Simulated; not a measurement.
Equation of state of niobium, bcc

Level of theory: DFT, r2SCAN, plane waves (500 eV) with PAW, scalar-relativistic. (PAW data from PBE, frozen cores regenerated.)

The cell is scaled uniformly from the relaxed one, with fractional coordinates and shape fixed. Energies are extrapolated to zero smearing, pressures are those at the given smearing. Magnetic state: spin not included.

```csv
V (Å³/atom),E − E₀ (meV/atom),P (GPa)
15.845,174.1,28.38
16.565,73.1,17.32
17.285,17.4,8.06
18.005,-0.1,0.34
18.726,14.2,-6.08
19.446,55.0,-11.40
20.166,117.5,-15.81
```

**Question.** Fit a third-order Birch-Murnaghan equation.

**Answer.** V₀ = 18.02 Å³/atom, B₀ = 175 GPa, B₀′ = 3.5.

Cost: 7 timed runs behind this (r2SCAN equation of state) took 8.8 to 14 s of wall time each (median 11 s), on one thread (processor not recorded). The program was a development build.
